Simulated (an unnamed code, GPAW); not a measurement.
Ga2AsP: PBE in single-zeta orbitals, run from Python

These are simulated results from GPAW 26.7.0, not measurements. The cell was built from a prototype and was relaxed with r2SCAN in plane waves (unnamed code). It may be hypothetical. All runs are without spin polarisation.

It is trigonal, R3m (No. 160); conventional cell a = 3.930 Å, c = 19.260 Å, 21.47 Å³ an atom. P has 4 Ga at 2.36–2.39 Å; As has 4 Ga at 2.42–2.45 Å; Ga has 3 P at 2.39 Å and 1 As at 2.45 Å; Ga has 1 P at 2.36 Å and 3 As at 2.42 Å.

The basis is minimal: single zeta, one radial function for each shell that the log's basis lists. It describes the filled bands fairly and the empty ones poorly.

run.py reads:

```python
import json
from ase import Atoms
from gpaw import GPAW, PW, FermiDirac

atoms = Atoms(['P', 'As', 'Ga', 'Ga'],
              cell=[[1.96492606, 1.13445059, 6.41996138], [-1.96492606, 1.13445059, 6.41996138], [0.0, -2.26890118, 6.41996138]],
              scaled_positions=[[-5.0514e-05, -5.0514e-05, -5.0514e-05], [0.500123722, 0.500123722, 0.500123722], [0.627389238, 0.627389238, 0.627389238], [0.122537554, 0.122537554, 0.122537554]],
              pbc=True)
calc = GPAW(mode='lcao', basis='sz(dzp)', h=0.2, xc='PBE', kpts={'size': (6, 6, 6), 'gamma': True},
            occupations=FermiDirac(0.02), maxiter=100, legacy_gpaw=True, txt='gpaw.txt')
atoms.calc = calc
res = {'energy': atoms.get_potential_energy(force_consistent=True)}
res['electrons'] = calc.get_number_of_electrons()
res['k'] = calc.get_ibz_k_points().tolist()
res['levels'] = [calc.get_eigenvalues(kpt=i).tolist() for i in range(len(res['k']))]
points = [[0.0, 0.0, 0.0], [-0.5, -0.5, -0.5], [-0.5, -0.187484, -0.812516], [-0.187484, 0.187484, -0.5], [0.0, 0.0, -0.5], [0.0, 0.343742, -0.343742], [-0.343742, 0.0, -0.656258], [-0.5, 0.0, -0.5]]
bands = calc.fixed_density(kpts=points, symmetry='off', txt='bands.txt')
res['points'] = [bands.get_eigenvalues(kpt=i).tolist() for i in range(len(points))]
json.dump(res, open('results.json', 'w'))
print('free energy (eV):', round(res['energy'], 5))
```

Command: `python run.py`.

The log gpaw.txt, trimmed of paths, versions and times, then the last line on the terminal. An iter line gives the energy in eV and the logarithms of the changes of orbitals (plane waves alone) and density (c: converged):

```
___ ___ ___ _ _ _
 |   |   |_  | | | |

 | | | | | . | | | |

 |__ |  _|___|_____|  26.7.0
 |___|_|

Input parameters:
  basis: sz(dzp)
  h: 0.2
  kpts: {gamma: True,
         size: (6, 6, 6)}
  maxiter: 100
  mode: lcao
  occupations: {fixmagmom: False,
                name: fermi-dirac,
                width: 0.02}
  xc: PBE

System changes: positions, numbers, cell, pbc, initial_charges, initial_magmoms

Initialize ...

species:
  P:
    name:    Phosphorus
    Z:       15.0
    valence: 5
    core:    10
    charge:  0.0  # [|e|]
    compensation charges:
      type: gauss
      rc: 0.30  # [Å]
      lmax: 2
    cutoffs:
      filter: 1.69  # [Å]
      core: 1.81  # [Å]
    projectors
    | kind |    occ | energy [eV] | rcut [Å] |

    |------|--------|-------------|----------|

    |   3s |  2.000 |     -13.968 |    0.953 |

    |   3p |  3.000 |      -5.506 |    0.953 |

    |    s |        |      13.244 |    0.953 |

    |    p |        |      21.705 |    0.953 |

    |    d |        |       0.000 |    0.953 |

    LCAO basis set for P:
      Name: sz(dzp)
      Number of radial functions: 2
      Number of spherical harmonics: 4
        l=0, rc=6.0938 Bohr: 3s-sz confined orbital
        l=1, rc=7.7031 Bohr: 3p-sz confined orbital
      Number of RI-basis functions 0

  As:
    name:    Arsenic
    Z:       33.0
    valence: 5
    core:    28
    charge:  0.0  # [|e|]
    compensation charges:
      type: gauss
      rc: 0.33  # [Å]
      lmax: 2
    cutoffs:
      filter: 1.87  # [Å]
      core: 2.96  # [Å]
    projectors
    | kind |    occ | energy [eV] | rcut [Å] |

    |------|--------|-------------|----------|

    |   4s |  2.000 |     -14.487 |    1.058 |

    |   4p |  3.000 |      -5.196 |    1.058 |

    |    s |        |      12.725 |    1.058 |

    |    p |        |      22.016 |    1.058 |

    |    d |        |       0.000 |    1.058 |

    LCAO basis set for As:
      Name: sz(dzp)
      Number of radial functions: 2
      Number of spherical harmonics: 4
        l=0, rc=6.1250 Bohr: 4s-sz confined orbital
        l=1, rc=7.9531 Bohr: 4p-sz confined orbital
      Number of RI-basis functions 0

  Ga:
    name:    Gallium
    Z:       31.0
    valence: 3
    core:    28
    charge:  0.0  # [|e|]
    compensation charges:
      type: gauss
      rc: 0.37  # [Å]
      lmax: 2
    cutoffs:
      filter: 2.06  # [Å]
      core: 4.17  # [Å]
    projectors
    | kind |    occ | energy [eV] | rcut [Å] |

    |------|--------|-------------|----------|

    |   4s |  2.000 |      -8.945 |    1.164 |

    |   4p |  1.000 |      -2.580 |    1.164 |

    |    s |        |      18.266 |    1.164 |

    |    p |        |      24.631 |    1.164 |

    |    d |        |       0.000 |    1.164 |

    LCAO basis set for Ga:
      Name: sz(dzp)
      Number of radial functions: 2
      Number of spherical harmonics: 4
        l=0, rc=7.2656 Bohr: 4s-sz confined orbital
        l=1, rc=10.3438 Bohr: 4p-sz confined orbital
      Number of RI-basis functions 0

Reference energy: -176575.230317  # eV

Spin-paired calculation

Convergence criteria:
 Maximum [total energy] change in last 3 cyles: 0.0005 eV / valence electron
 Maximum integral of absolute [dens]ity change: 0.0001 electrons / valence electron
 Maximum integral of absolute [eigenst]ate change: 4e-08 eV^2 / valence electron
 Maximum number of scf [iter]ations: 100
 (Square brackets indicate name in SCF output, whereas a 'c' in
 the SCF output indicates the quantity has converged.)

Symmetries present (total): 6

  ( 1  0  0)  ( 1  0  0)  ( 0  1  0)  ( 0  1  0)  ( 0  0  1)  ( 0  0  1)
  ( 0  1  0)  ( 0  0  1)  ( 1  0  0)  ( 0  0  1)  ( 1  0  0)  ( 0  1  0)
  ( 0  0  1)  ( 0  1  0)  ( 0  0  1)  ( 1  0  0)  ( 0  1  0)  ( 1  0  0)

216 k-points: 6 x 6 x 6 Monkhorst-Pack grid + [1/12,1/12,1/12]
32 k-points in the irreducible part of the Brillouin zone
       k-points in crystal coordinates                weights
   0:     0.00000000    0.00000000    0.00000000          1/216
   1:     0.16666667    0.00000000   -0.16666667          6/216
   2:     0.16666667    0.00000000    0.00000000          6/216
   3:     0.16666667    0.16666667   -0.16666667          6/216
   4:     0.16666667    0.16666667    0.00000000          6/216
   5:     0.16666667    0.16666667    0.16666667          2/216
   6:     0.33333333   -0.16666667   -0.16666667          6/216
   7:     0.33333333    0.00000000   -0.33333333          6/216
   8:     0.33333333    0.00000000   -0.16666667         12/216
   9:     0.33333333    0.00000000    0.00000000          6/216
          ...
  31:     0.50000000    0.50000000    0.50000000          1/216

Wave functions: LCAO
  Diagonalizer: Serial LAPACK
  Atomic Correction: dense with blas
  Data-type: complex

Occupation numbers: Fermi-Dirac:
  width: 0.0200  # eV

Eigensolver
   LCAO using direct dense diagonalizer

Densities:
  Coarse grid: 16*16*16 grid
  Fine grid: 32*32*32 grid
  Total Charge: 0.000000

Density mixing:
  Method: separate
  Backend: msr1
  Linear mixing parameter: 0.05
  old densities: 10
  Width of damping distribution: 1.1
  Damping of long wavelength oscillations: 20

Hamiltonian:
  XC and Coulomb potentials evaluated on a 32*32*32 grid
  Using the PBE Exchange-Correlation functional
  Interpolation: tri-quintic (5. degree polynomial)
  Poisson solver: FastPoissonSolver using
    Stencil: 12*3+1=37 point O(h^6) finite-difference Laplacian
    FFT axes: [np.int64(0), np.int64(1), np.int64(2)]
    FST axes: []

XC parameters: PBE with 2 nearest neighbor stencil

Total number of cores used: 1

Number of atoms: 4
Number of atomic orbitals: 16
Number of bands in calculation: 14
Number of valence electrons: 16
Bands to converge: occupied
Positions:
   0 P      0.000000   -0.000000   -0.000973    ( 0.0000,  0.0000,  0.0000)
   1 As    -0.000000   -0.000000    9.632325    ( 0.0000,  0.0000,  0.0000)
   2 Ga    -0.000000    0.000000   12.083444    ( 0.0000,  0.0000,  0.0000)
   3 Ga    -0.000000    0.000000    2.360059    ( 0.0000,  0.0000,  0.0000)

Unit cell:
           periodic     x           y           z      points  spacing
  1. axis:    yes    1.964926    1.134451    6.419961    16     0.2095
  2. axis:    yes   -1.964926    1.134451    6.419961    16     0.2095
  3. axis:    yes    0.000000   -2.268901    6.419961    16     0.2095

  Lengths:   6.809098   6.809098   6.809098
  Angles:   33.545160  33.545160  33.545160

Effective grid spacing dv^(1/3) = 0.2757

iter:   1   -14.982879        c
iter:   2   -14.955844        c -0.95
iter:   3   -14.828740        c -0.97
iter:   4   -14.825940        c -1.83
iter:   5   -14.825640c       c -2.38
iter:   6   -14.825634c       c -3.36
iter:   7   -14.825633c       c -3.75
iter:   8   -14.825633c       c -4.56c

Converged after 8 iterations.

Energy contributions relative to reference atoms: (reference = -176575.230317)

Kinetic:        +34.262468
Potential:      -28.396140
External:        +0.000000
XC:             -20.410922
Entropy (-ST):   -0.000000
Local:           -0.281039
SIC:             +0.000000
--------------------------
Free energy:    -14.825633
Extrapolated:   -14.825633

Showing only first 2 kpts
 Kpt  Band  Eigenvalues  Occupancy
  0     6      4.82652    2.00000
  0     7      4.82652    2.00000
  0     8      5.86989    0.00000
  0     9      6.49422    0.00000

  1     6      2.78355    2.00000
  1     7      4.18470    2.00000
  1     8      7.87800    0.00000
  1     9      9.24375    0.00000

Fermi level: 5.41382

Gap: 1.043 eV
Transition (v -> c):
  (s=0, k=0, n=7, [0.00, 0.00, 0.00]) -> (s=0, k=0, n=8, [0.00, 0.00, 0.00])
No difference between direct/indirect transitions

free energy (eV): -14.82563
```

The gap in the log is over the mesh alone; results.json adds the listed points. PBE in single-zeta orbitals gives a gap of 1.04 eV. On the same cell, plane-wave PBE (unnamed code, 8×8×8 k points and the special points) gives a gap of 1.00 eV and r2SCAN a gap of 1.46 eV; on shared hosts these took about 20 and 46 core-seconds on the 4-atom cell. Semilocal gaps usually lie below measured ones.

The runs are scalar-relativistic, without spin-orbit coupling.
